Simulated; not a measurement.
Level of theory: DFT PBE, scalar-relativistic, plane waves, PAW. Plane waves to 420 eV, a 12×12×4 mesh through Γ for the 6-atom cell and 0.02 eV Gaussian smearing; collinear spin.

Formation energies are uncorrected and count from the elements' standard states at the same level.

Q: Find a candidate trigonal narrow-gap semiconductor that holds Mg and 2 more elements, with a gap near 0.2 eV, a formation energy near −0.95 eV/atom, a density near 3.39 g/cm³ and a net moment near 0.3 μB per atom, in a cell of 6 atoms. Its symmetry should be P-3m1 (No. 164).

A: Mg2NiS3, space group P-3m1 (No. 164). Around Mg lie 6 S at 2.59–2.61 Å; Ni has 6 S at 2.47 Å; S on a site of symmetry -3m has 6 Mg at 2.59 Å; S on a site of symmetry 3m has 3 Ni at 2.47 Å and 3 Mg at 2.61 Å.

```yaml
crystal:
  lattice:
    - [3.62622, 0.00000, 0.00000]
    - [-1.81311, 3.14040, 0.00000]
    - [0.00000, 0.00000, 8.75792]
  atoms:
    - { symbol: Mg, position: [0.66667, 0.33333, 0.82610] }
    - { symbol: Mg, position: [0.33333, 0.66667, 0.17390] }
    - { symbol: Ni, position: [0.00000, 0.00000, 0.50000] }
    - { symbol: S, position: [0.00000, 0.00000, 0.00000] }
    - { symbol: S, position: [0.66667, 0.33333, 0.35141] }
    - { symbol: S, position: [0.33333, 0.66667, 0.64859] }
```

The volume per atom is 16.62 Å³, the density is 3.39 g/cm³ and the formation energy is −0.945 eV/atom. The gap on the 12×12×4 mesh of the 6-atom cell is 0.20 eV. The net moment per atom is 0.33 μB and the moment by site is Ni 1.3; S 0.2 (×2) μB.

The structure comes from a generated guess, relaxed at this level; another structure or a mixture of phases may lie lower. Other answers may fit too; this one was computed.

Kohn–Sham gaps at this level usually fall short of measured ones. No Hubbard U is applied to the 3d shell of Ni. The reference form of S is held partly by dispersion forces, which this level lacks. Another magnetic order may lie lower. Small gaps are read on the mesh alone, and bands can cross between its points. Symmetry constrained the relaxation, so the result can be a saddle point. Site moments count only spheres around the atoms; the net moment includes the space between them.

Wall-clock times with 6 atoms in the input, where recorded: PBE single point, 7.2 s; PBE cell relaxation (2 runs), 29 to 72 s each. They ran on one thread of Intel Xeon Platinum 8488C (Sapphire Rapids). Launch command: `dft run input.yaml --threads 1 --pin off --max-ram 2560MiB --backend cpu --events-out ev --progress --plain --runs-dir out`. This isn't a like-for-like benchmark. The hosts were shared, and the program was a development build.
